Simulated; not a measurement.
**ZnSnN2 (wurtzite-type ZnSnN2, cations shuffled on the ordered cell's sites): levels of theory**

The task, for ZnSnN2 (wurtzite-type ZnSnN2, cations shuffled on the ordered cell's sites): compare levels of theory; the runs are relaxing cell and atoms and single point.

Program: an electronic-structure code. Level of theory: DFT PBEsol, scalar-relativistic, plane waves, PAW, and further levels as typed in the inputs. These are calculated values, not measurements.

### 1 The structure to begin with

It takes space group P1 (No. 1, triclinic). Conventional cell: a = 5.481 Å, b = 6.737 Å, c = 11.709 Å, α = 90.00°, β = 90.00°, γ = 90.00°. Zn (site symmetry 1) is surrounded by 4 N at 2.05 to 2.07 Å. Zn (site symmetry 1) has 4 N at 2.06 to 2.08 Å as nearest neighbours. Only part of the 32 independent sites is listed.

Structure file:

```
Zn Sn N
1.0
    11.70855    0.00000    0.00000
     0.00000    6.73745    0.00000
     0.00000    0.00000    5.48058
Zn Sn N
8 8 16
Direct
  0.20847 0.12505 0.49881
  0.45847 0.37495 0.49881
  0.45580 0.87506 0.49927
  0.79153 0.87495 0.99881
  0.70847 0.12505 0.49881
  0.54153 0.62505 0.99881
  0.79420 0.37506 0.99927
  0.54420 0.12494 0.99927
  0.29153 0.87495 0.99881
  0.04153 0.62505 0.99881
  0.29420 0.37506 0.99927
  0.20580 0.62494 0.49927
  0.04420 0.12494 0.99927
  0.95847 0.37495 0.49881
  0.70580 0.62494 0.49927
  0.95580 0.87506 0.49927
  0.29120 0.37437 0.37835
  0.20880 0.62563 0.87835
  0.45880 0.87437 0.87835
  0.04120 0.12563 0.37835
  0.28986 0.87579 0.37356
  0.21014 0.12421 0.87356
  0.46014 0.37579 0.87356
  0.03986 0.62421 0.37356
  0.79120 0.37437 0.37835
  0.70880 0.62563 0.87835
  0.95880 0.87437 0.87835
  0.54120 0.12563 0.37835
  0.78986 0.87579 0.37356
  0.71014 0.12421 0.87356
  0.96014 0.37579 0.87356
  0.53986 0.62421 0.37356
```

### 2 Relaxing cell and atoms: ZnSnN2 (wurtzite-type ZnSnN2, cations shuffled on the ordered cell's sites), no spin

input.yaml

```yaml
crystal:
  lattice:
    - [11.7085462, 0.0, 0.0]
    - [0.0, 6.7374542, 0.0]
    - [0.0, 0.0, 5.48058331]
  atoms:
    - { symbol: Zn, position: [0.20846869, 0.12505475, 0.49881237] }
    - { symbol: Zn, position: [0.45846869, 0.37494525, 0.49881237] }
    - { symbol: Zn, position: [0.45579979, 0.87506264, 0.4992746] }
    - { symbol: Zn, position: [0.79153131, 0.87494525, 0.99881237] }
    - { symbol: Zn, position: [0.70846869, 0.12505475, 0.49881237] }
    - { symbol: Zn, position: [0.54153131, 0.62505475, 0.99881237] }
    - { symbol: Zn, position: [0.79420021, 0.37506264, 0.9992746] }
    - { symbol: Zn, position: [0.54420021, 0.12493736, 0.9992746] }
    - { symbol: Sn, position: [0.29153131, 0.87494525, 0.99881237] }
    - { symbol: Sn, position: [0.04153131, 0.62505475, 0.99881237] }
    - { symbol: Sn, position: [0.29420021, 0.37506264, 0.9992746] }
    - { symbol: Sn, position: [0.20579979, 0.62493736, 0.4992746] }
    - { symbol: Sn, position: [0.04420021, 0.12493736, 0.9992746] }
    - { symbol: Sn, position: [0.95846869, 0.37494525, 0.49881237] }
    - { symbol: Sn, position: [0.70579979, 0.62493736, 0.4992746] }
    - { symbol: Sn, position: [0.95579979, 0.87506264, 0.4992746] }
    - { symbol: "N", position: [0.291197975, 0.37436694, 0.37835473] }
    - { symbol: "N", position: [0.208802025, 0.62563306, 0.87835473] }
    - { symbol: "N", position: [0.458802025, 0.87436694, 0.87835473] }
    - { symbol: "N", position: [0.041197975, 0.12563306, 0.37835473] }
    - { symbol: "N", position: [0.28985791, 0.87578583, 0.37355931] }
    - { symbol: "N", position: [0.21014209, 0.12421417, 0.87355931] }
    - { symbol: "N", position: [0.46014209, 0.37578583, 0.87355931] }
    - { symbol: "N", position: [0.03985791, 0.62421417, 0.37355931] }
    - { symbol: "N", position: [0.791197975, 0.37436694, 0.37835473] }
    - { symbol: "N", position: [0.708802025, 0.62563306, 0.87835473] }
    - { symbol: "N", position: [0.958802025, 0.87436694, 0.87835473] }
    - { symbol: "N", position: [0.541197975, 0.12563306, 0.37835473] }
    - { symbol: "N", position: [0.78985791, 0.87578583, 0.37355931] }
    - { symbol: "N", position: [0.71014209, 0.12421417, 0.87355931] }
    - { symbol: "N", position: [0.96014209, 0.37578583, 0.87355931] }
    - { symbol: "N", position: [0.53985791, 0.62421417, 0.37355931] }
scf:
  occupations: { method: gaussian, width: 0.05 }
output:
  forces: true
  stress: true
  eigenvalues: true
  write_density: true
  write_potential: true
  elf: true
  volumetric_format: npy
kpoints:
  mp_grid: { grid: [2, 3, 4] }
hamiltonian:
  xc: pbesol
relax:
  f_tol: 0.003
  max_steps: 80
  cell: { stress_tol: 0.03 }
```

Command:

```sh
$ dft run input.yaml --threads 8 --pin off --max-ram 32768MiB --backend cpu --events-out ev --progress --plain --runs-dir out
```

Standard output:

```text
Warning: RAYON_NUM_THREADS=8 ignored (pool sized by the plan → 8); use --threads N
Engine: dft, aarch64-unknown-linux-gnu
Pseudopotentials: kind: paw
Pseudopotential: Zn, paw, valence charge 12, recommended cutoff 420 eV (normal), Zn.paw
Pseudopotential: Sn, paw, valence charge 14, recommended cutoff 420 eV (normal), Sn.paw
Pseudopotential: N, paw, valence charge 5, recommended cutoff 420 eV (normal), N.paw
Functional definition: PBEsol
  exchange = pbesol_x
  correlation = pbesol_c
Crystal: 32 atoms, lattice volume = 432.340 Å³
Basis set: ecut = 420 eV, 8467 PW (Γ), exchange–correlation on 160×96×80 points (8 copies of the dense FFT grid, shifted against one another)
Bands: 176, of which v1, the nominal top of the filled ones, is band 144 counted from 1 (143 counted from 0)
Symmetry: 1 space group operations
Space group: P1 (ITA 1), of the structure as read, at distance tolerance 7.6e-5 Å
k-points: 14 of 24 (time reversal used)
Non-local potential: Zn, projectors of the file, l = 0: 2, l = 1: 2, l = 2: 3, l = 3: 1
Non-local potential: Sn, projectors of the file, l = 0: 2, l = 1: 2, l = 2: 2, l = 3: 2
Non-local potential: N, projectors of the file, l = 0: 2, l = 1: 2, l = 2: 1
PAW form: soft (Blöchl's): semilocal exchange-correlation on the pseudo side does not see the compensation charge
PAW frozen core: Zn, regenerated for the run's functional, and the local potential with it (the file was generated under x = pbe(κ = 0.804, μ = 0.2195149727645171), c = pbe(β = 0.06672455060314922))
PAW frozen core: Sn, regenerated for the run's functional, and the local potential with it (the file was generated under x = pbe(κ = 0.804, μ = 0.2195149727645171), c = pbe(β = 0.06672455060314922))
PAW frozen core: N, regenerated for the run's functional, and the local potential with it (the file was generated under x = pbe(κ = 0.804, μ = 0.2195149727645171), c = pbe(β = 0.06672455060314922))
PAW one-centre angular grid: Zn, 590 points (default); XC on 64 Gauss nodes
PAW one-centre angular grid: Sn, 590 points (default); XC on 64 Gauss nodes
PAW one-centre angular grid: N, 110 points (default); XC on 64 Gauss nodes
Initial density: superposition of atomic densities (neutral atoms: chi_scale 0, normalization atom), corrected by the library's trained network
Initial wavefunctions: pseudopotential atomic-orbital guess
Functional: x = pbesol(κ = 0.804, μ = 0.12345679012345678), c = pbesol(β = 0.046)
SCF iter   1: F=—  HF=-79893.789336 eV  |F-HF|=—  |Δ(HF+E_count)|=         —  Δρ=1.27e-2  dr2=9.35e-1  ethr=1.77e-3  ⟨swp⟩=6.0  Hψ=10343  notcnv=0  defer=185
preconditioner: auto → Kerker (q_TF=auto, 2.550 Å⁻¹)  [metal: Δε(μ)=0.012 eV  Ē_g=14.775 eV  σ=0.050 eV  W_gap=0.13  n_scr=128 (ndim 8)  ℏωp=30.3 eV  f_vac=0.008  D(μ)=13.30/eV (n_scr^D=96)]
SCF iter   2: F=—  HF=-79893.639090 eV  |F-HF|=—  |Δ(HF+E_count)|=   1.50e-1  Δρ=5.65e-3  dr2=2.70e-1  ethr=3.25e-4  ⟨swp⟩=2.0  Hψ=2919  notcnv=0  defer=363
SCF iter   3: F=—  HF=-79893.598105 eV  |F-HF|=—  |Δ(HF+E_count)|=   4.10e-2  Δρ=1.58e-3  dr2=3.71e-2  ethr=9.38e-5  ⟨swp⟩=2.0  Hψ=3563  notcnv=0  defer=363
SCF iter   4: F=—  HF=-79893.595895 eV  |F-HF|=—  |Δ(HF+E_count)|=   2.21e-3  Δρ=1.06e-3  dr2=2.04e-2  ethr=1.29e-5  ⟨swp⟩=2.0  Hψ=3123  notcnv=0  defer=363
SCF iter   5: F=—  HF=-79893.593112 eV  |F-HF|=—  |Δ(HF+E_count)|=   2.78e-3  Δρ=4.45e-4  dr2=2.85e-3  ethr=7.07e-6  ⟨swp⟩=2.0  Hψ=3101  notcnv=0  defer=363
SCF iter   6: F=—  HF=-79893.592923 eV  |F-HF|=—  |Δ(HF+E_count)|=   1.89e-4  Δρ=2.47e-4  dr2=1.07e-3  ethr=9.88e-7  ⟨swp⟩=2.0  Hψ=3417  notcnv=0  defer=363
SCF iter   7: F=—  HF=-79893.592838 eV  |F-HF|=—  |Δ(HF+E_count)|=   8.48e-5  Δρ=1.14e-4  dr2=1.48e-4  ethr=3.70e-7  ⟨swp⟩=2.1  Hψ=2483  notcnv=0  defer=363
SCF iter   8: F=—  HF=-79893.592833 eV  |F-HF|=—  |Δ(HF+E_count)|=   4.56e-6  Δρ=8.99e-5  dr2=6.35e-5  ethr=5.14e-8  ⟨swp⟩=2.0  Hψ=3167  notcnv=0  defer=363
SCF iter   9: F=—  HF=-79893.592686 eV  |F-HF|=—  |Δ(HF+E_count)|=   1.47e-4  Δρ=2.90e-5  dr2=1.20e-5  ethr=2.20e-8  ⟨swp⟩=2.0  Hψ=3328  notcnv=0  defer=363
SCF iter  10: F=—  HF=-79893.592685 eV  |F-HF|=—  |Δ(HF+E_count)|=   1.54e-6  Δρ=1.24e-5  dr2=3.98e-6  ethr=4.16e-9  ⟨swp⟩=2.0  Hψ=3110  notcnv=0  defer=363
SCF iter  11: F=—  HF=-79893.592685 eV  |F-HF|=—  |Δ(HF+E_count)|=   1.92e-7  Δρ=8.88e-6  dr2=1.10e-6  ethr=1.38e-9  ⟨swp⟩=2.0  Hψ=3216  notcnv=0  defer=363
SCF iter  12: F=—  HF=-79893.592685 eV  |F-HF|=—  |Δ(HF+E_count)|=   6.51e-8  Δρ=7.29e-6  dr2=5.64e-7  ethr=3.83e-10  ⟨swp⟩=2.0  Hψ=3275  notcnv=0  defer=363
SCF iter  13: F=—  HF=-79893.592685 eV  |F-HF|=—  |Δ(HF+E_count)|=   1.06e-7  Δρ=2.24e-6  dr2=1.26e-7  ethr=1.96e-10  ⟨swp⟩=2.0  Hψ=3253  notcnv=0  defer=363
SCF iter  14: F=-79893.592685 eV  HF=-79893.592685 eV  |F-HF|=1.58e-8  |Δ(HF+E_count)|=   7.25e-9  Δρ=9.77e-7  dr2=1.85e-8  ethr=3.47e-11  ⟨swp⟩=15.6  Hψ=20069  notcnv=0
SCF 1 converged in 14 iterations: F = -79893.592685 eV  dr2 = 1.85e-8
relax step   1: F+E_penalty+E_count = -79893.59268455 eV  Δ(F+E_penalty+E_count) = +0.000e0 eV  max|allowed force component| = 3.844e0 eV/Å  Δτ_max = 0.0000 Å  P = +3.222 GPa  Ω = 432.340 Å³  (14 SCF iters, dr2 threshold 1.00e-7 eV, accepted)
[... from here on, the SCF cycles and remarks between the steps are left out, and one step in 2 is shown ...]
relax step   2: F+E_penalty+E_count = -79895.81563672 eV  Δ(F+E_penalty+E_count) = -2.223e0 eV  max|allowed force component| = 1.431e0 eV/Å  Δτ_max = 0.1999 Å  P = -0.788 GPa  Ω = 439.347 Å³  energy of the carried Pulay correction = -2.158e-2 eV  (11 SCF iters, dr2 threshold 3.20e-6 eV, accepted)
relax step   4: F+E_penalty+E_count = -79896.66390267 eV  Δ(F+E_penalty+E_count) = -1.847e-1 eV  max|allowed force component| = 2.242e-1 eV/Å  Δτ_max = 0.1029 Å  P = +0.234 GPa  Ω = 434.314 Å³  energy of the carried Pulay correction = -6.114e-3 eV  (8 SCF iters, dr2 threshold 3.20e-6 eV, accepted)
relax step   6: F+E_penalty+E_count = -79896.70903929 eV  Δ(F+E_penalty+E_count) = -9.097e-3 eV  max|allowed force component| = 3.741e-2 eV/Å  Δτ_max = 0.0253 Å  P = +0.005 GPa  Ω = 434.239 Å³  energy of the carried Pulay correction = -5.883e-3 eV  (7 SCF iters, dr2 threshold 4.23e-7 eV, accepted)
relax step   8: F+E_penalty+E_count = -79896.71108083 eV  Δ(F+E_penalty+E_count) = -6.451e-4 eV  max|allowed force component| = 3.356e-3 eV/Å  Δτ_max = 0.0061 Å  P = -0.001 GPa  Ω = 433.917 Å³  energy of the carried Pulay correction = -4.885e-3 eV  (6 SCF iters, dr2 threshold 1.25e-8 eV, accepted)
relax step  10: F+E_penalty+E_count = -79896.72097059 eV  Δ(F+E_penalty+E_count) = -9.718e-3 eV  max|allowed force component| = 1.315e-3 eV/Å  Δτ_max = 0.0000 Å  P = +0.018 GPa  Ω = 433.866 Å³  stress off target by 1.04e-1 GPa  SCF on the basis re-selected at this cell (its energy is not comparable with the rows above)  (6 SCF iters)
relax step  12: F+E_penalty+E_count = -79896.72117866 eV  Δ(F+E_penalty+E_count) = +3.808e-4 eV  max|allowed force component| = 2.144e-3 eV/Å  Δτ_max = 0.0000 Å  P = +0.008 GPa  Ω = 433.742 Å³  stress off target by 1.73e-2 GPa  SCF on the basis re-selected at this cell (its energy is not comparable with the rows above)  (9 SCF iters)
[... 1 line left out ...]
SCF converged after 9 iterations
Free energy (F): -79896.721179 eV
Harris-Foulkes:  -79896.721179 eV  (|F-HF|=2.91e-11)
Internal energy: -79896.719082 eV  (E = F + TS)
E sigma→0 (E₀):  -79896.720130 eV
Entropy (-TS):   -0.002097 eV (-0.066 meV/atom)
Fermi energy:    10.698391 eV
--- Per-component energies (eV) ---
  E_band       = -67.587528
  E_kinetic    = 4612.743024
  E_local      = -22929.515955  (includes V_loc(G=0)·N_el)
  E_nonlocal   = 5432.071334
  E_hartree    = 10794.215750
  E_xc         = -5054.342137
  E_vxc        = -2392.962374  (∫ρ·V_xc dr)
  E_paw        = -48849.133412  (= ΣΔE_a)
  E_vpaw       = -6378.353708  (= ΣTr[D̂ρ^β])
  E_aug_tail   = -0.001350  (compensation charges beyond the density's cutoff)
  E_ewald      = -23911.863475
  E_core_change = 9.107139  (= ΣΔE_core)
  E_smearing   = -0.002097  (= −TS)
  E_closure    = -0.000000  (closes the sum)
  Σ components = -79896.721179   (vs F -79896.721179, Δ=0.00e0)
--- Forces (eV/Å), atoms counted from 1 ---
  atom   1  Zn    -0.00104665     0.00000531     0.00113242
  atom   2  Zn    -0.00074260    -0.00117134    -0.00076708
  atom   3  Zn    -0.00073870     0.00117979    -0.00076405
  atom   4  Zn     0.00107010    -0.00006282     0.00097112
  atom   5  Zn    -0.00030659    -0.00002467    -0.00127596
  atom   6  Zn     0.00132219    -0.00000656    -0.00119551
  atom   7  Zn     0.00107138     0.00004463     0.00097594
  atom   8  Zn    -0.00207064    -0.00001337    -0.00045591
  atom   9  Sn    -0.00018312    -0.00170730     0.00120380
  atom  10  Sn     0.00076842    -0.00001166     0.00095998
  atom  11  Sn    -0.00020585     0.00170773     0.00121595
  atom  12  Sn    -0.00043102     0.00000817     0.00193250
  atom  13  Sn    -0.00163340     0.00001223     0.00059636
  atom  14  Sn     0.00029483    -0.00126013     0.00101399
  atom  15  Sn    -0.00052505     0.00001003    -0.00047669
  atom  16  Sn     0.00027747     0.00125633     0.00100291
  atom  17  N      0.00141755     0.00073577    -0.00163411
  atom  18  N      0.00054421    -0.00000990     0.00020143
  atom  19  N      0.00203373    -0.00016314    -0.00035745
  atom  20  N      0.00041682     0.00001227    -0.00119663
  atom  21  N      0.00138800    -0.00074789    -0.00159642
  atom  22  N     -0.00079924     0.00001196     0.00102423
  atom  23  N      0.00200114     0.00015802    -0.00035388
  atom  24  N      0.00028037     0.00000041    -0.00114688
  atom  25  N      0.00005355    -0.00008954     0.00074713
  atom  26  N      0.00071046     0.00001797    -0.00142856
  atom  27  N     -0.00079204     0.00085072    -0.00075204
  atom  28  N     -0.00214439     0.00000934     0.00024773
  atom  29  N      0.00008508     0.00011066     0.00073016
  atom  30  N      0.00020592     0.00001239     0.00050370
  atom  31  N     -0.00079534    -0.00085273    -0.00075283
  atom  32  N     -0.00152657    -0.00002268    -0.00030532
  max |Σ_I F_I| component: 3.70e-8 eV/Å
--- Stress (GPa, compression-positive) ---
        0.009560       0.000042      -0.000584
        0.000042       0.017271      -0.000010
       -0.000584      -0.000010      -0.003761
  P = ⅓ Tr σ = 0.0077 GPa (0.077 kbar)
--- Band table (eV; the first three rows and the last of 14) ---
[... 4 lines left out ...]
--- Relaxed structure (10 steps of the walk, 10 accepted, 2 SCFs on fresh bases) ---
  F+E_penalty+E_count = -79896.72117866 eV   max|allowed force component| = 2.144e-3 eV/Å   (the final SCF, on the basis selected at the relaxed cell)
  cell:  # Å, volume = 433.7416 Å³
    - [11.480248044182408, -4.591858310407909e-6, -0.006301546607435033]
    - [-2.6422951689136834e-6, 6.858798820836942, 3.32050885239531e-7]
    - [-0.0029496532339681556, 2.701068512962209e-7, 5.508480926739876]
  atoms:
    - { symbol: Zn, position: [0.215180507278318, 0.12499967605334496, 0.5116100578083652] }
    - { symbol: Zn, position: [0.4713059334266176, 0.3642799180012056, 0.49488357383333237] }
    - { symbol: Zn, position: [0.47130604113782326, 0.8857204420352213, 0.49488367143434986] }
    - { symbol: Zn, position: [0.7651185549008835, 0.8808735663821581, 0.9933956236782173] }
    - { symbol: Zn, position: [0.6873230312431082, 0.1250004739963696, 0.4994433676038013] }
    - { symbol: Zn, position: [0.5490404249693898, 0.6250008033978706, 0.9963330364435538] }
    - { symbol: Zn, position: [0.7651187277345581, 0.36912623653947924, 0.993395136876681] }
    - { symbol: Zn, position: [0.5580372808197025, 0.12500059598682303, 0.9943152736283853] }
    - { symbol: Sn, position: [0.31980797477759065, 0.8824022631826653, 1.0112414319840153] }
    - { symbol: Sn, position: [0.04184429756543849, 0.6249999958647598, 1.0075460158247136] }
    - { symbol: Sn, position: [0.31980828957620894, 0.3675978508624722, 1.0112415726755613] }
    - { symbol: Sn, position: [0.22138780214254142, 0.625000028626041, 0.5029690824769012] }
    - { symbol: Sn, position: [0.04748087217287847, 0.12499974025813888, 1.012280612776473] }
    - { symbol: Sn, position: [0.9361209233880275, 0.3696276290432994, 0.5081110318693767] }
    - { symbol: Sn, position: [0.6894024950278943, 0.6249994330229878, 0.5007697196263006] }
    - { symbol: Sn, position: [0.9361206230177974, 0.8803716974459896, 0.5081112129872378] }
    - { symbol: N, position: [0.2843558147591896, 0.36807908905386494, 0.38001038302267953] }
    - { symbol: N, position: [0.2181171715152453, 0.6250000820142178, 0.8881249359758022] }
    - { symbol: N, position: [0.475438204737901, 0.8748754710824317, 0.8577431687684534] }
    - { symbol: N, position: [0.03510711943323379, 0.12499949879346867, 0.39379685934868225] }
    - { symbol: N, position: [0.28435630271880163, 0.8819209250625535, 0.38001013407609713] }
    - { symbol: N, position: [0.21794887693002263, 0.124999895146717, 0.8850854382600007] }
    - { symbol: N, position: [0.47543855857111494, 0.37512555881594106, 0.8577431088263321] }
    - { symbol: N, position: [0.03721423505954296, 0.6249999330372867, 0.394059589628786] }
    - { symbol: N, position: [0.7769257655812115, 0.3763970359936168, 0.3612158416022654] }
    - { symbol: N, position: [0.7173156716241582, 0.624999661089043, 0.8697503766078507] }
    - { symbol: N, position: [0.964669715694599, 0.876965067721909, 0.884829172932844] }
    - { symbol: N, position: [0.5311948777845245, 0.12500028617473444, 0.3499056915758382] }
    - { symbol: N, position: [0.7769253058830945, 0.8736023950106196, 0.3612164744126267] }
    - { symbol: N, position: [0.7205498616080537, 0.12499974387750339, 0.8511070369452237] }
    - { symbol: N, position: [0.9646699808548358, 0.37303451289172407, 0.8848290394233429] }
    - { symbol: N, position: [0.5253687580656938, 0.6250004935355451, 0.3600504070659081] }
```

Wall time 6.3 min (8 threads of Arm Neoverse V2, shared host); peak memory 3.3 GiB.

Relaxation path:

| step | energy from step 1 (eV/cell) | largest force component (eV/Å) | pressure (GPa) | volume (Å³) |
| --- | --- | --- | --- | --- |
| 1 | 0.0000 | 3.8437 | 3.22 | 432.34 |
| 2 | -2.2230 | 1.4308 | -0.79 | 439.35 |
| 3 | -2.8865 | 0.4827 | -2.31 | 443.24 |
| 4 | -3.0712 | 0.2242 | 0.23 | 434.31 |
| 5 | -3.1073 | 0.0823 | -0.15 | 435.16 |
| 6 | -3.1164 | 0.0374 | 0.01 | 434.24 |
| 7 | -3.1178 | 0.0141 | 0.00 | 434.07 |
| 8 | -3.1184 | 0.0034 | 0.00 | 433.92 |
| 9 | -3.1186 | 0.0007 | 0.00 | 433.87 |
| 10 | -3.1283 | 0.0013 | 0.02 | 433.87 |
| 11 | -3.1289 | 0.0022 | 0.01 | 433.74 |
| 12 | -3.1285 | 0.0021 | 0.01 | 433.74 |

Step 1 is the start. Steps 10, 12 each repeat the geometry before them on a plane-wave basis chosen anew, so the energy can jump there without any move.

|  | before | after | change |
| --- | --- | --- | --- |
| a (Å) | 11.709 | 11.480 | -1.9 % |
| b (Å) | 6.737 | 6.859 | +1.8 % |
| c (Å) | 5.481 | 5.508 | +0.5 % |
| β (°) | 90.00 | 90.06 | +0.1 % |
| volume (Å³/atom) | 13.51 | 13.55 | +0.3 % |
| shortest distance (Å) | 2.048 | 1.918 | -6.4 % |
| space group (0.01 Å) | P1 | Pm | changed |

Density in a lattice plane of the grid's cell (edges 11.48 and 5.51 Å, at 0.125 of the third edge), which holds Zn and Sn and N.

Ten even steps from '0' (0.03 e/Å³) to '9' (36.05 e/Å³):
```
000000000000000000000000
000000000000000000000000
000000000000000000000000
000001000000000000000000
000009200000000066000000
000000000000000000000000
000000000000000000000000
000000000000000000000000
010000000000000000000000
141000000000074000000000
```
Columns run along the first of these edges and rows up along the second, over one cell in 24 and 10 even steps from the bottom left corner. Atoms in the plane (fractional): Zn at (0.22, 0.51), Zn at (0.69, 0.50), Zn at (0.56, 0.99), Sn at (0.05, 0.01), N at (0.04, 0.39), N at (0.22, 0.89), N at (0.53, 0.35), N at (0.72, 0.85).

ELF in the same plane.

Ten even steps from ' ' (0.00) to '@' (0.84):
```
--..::==@@::**%%::    ....    ::@@++##%%--    ::
::::::==@@@@@@**..      ......==@@**%%%%--    ..
      ..--====::            ..::++####++..      
--==--....  ..::      ........::    ::::..  ..::
@@@@@@::      ::..  ..++%%%%++..    ........::**
##::@@++........    --%%%%++@@--    ....    ::%%
@@@@@@==........    --%%%%**@@++......      ..**
====--::            ..++####++::..            --
::  ..::--==--::......::::....::..::....    ..::
..    --%%@@@@**::........    ..++%%%%++::  ..--
```
Columns run along the first of these edges and rows up along the second, over one cell in 24 and 10 even steps from the bottom left corner. Atoms in the plane (fractional): Zn at (0.22, 0.51), Zn at (0.69, 0.50), Zn at (0.56, 0.99), Sn at (0.05, 0.01), N at (0.04, 0.39), N at (0.22, 0.89), N at (0.53, 0.35), N at (0.72, 0.85).

Both are smooth fields of the valence electrons: close to the nuclei they are not physical.

Maxima of ELF outside the ion cores: 0.88 in the shell around N, 0.6 Å from N; 0.88 on the N–Zn line, 0.7 Å from N; 0.83 on the N–Sn line, 0.7 Å from N.

(Continued in part 2 of 2.)
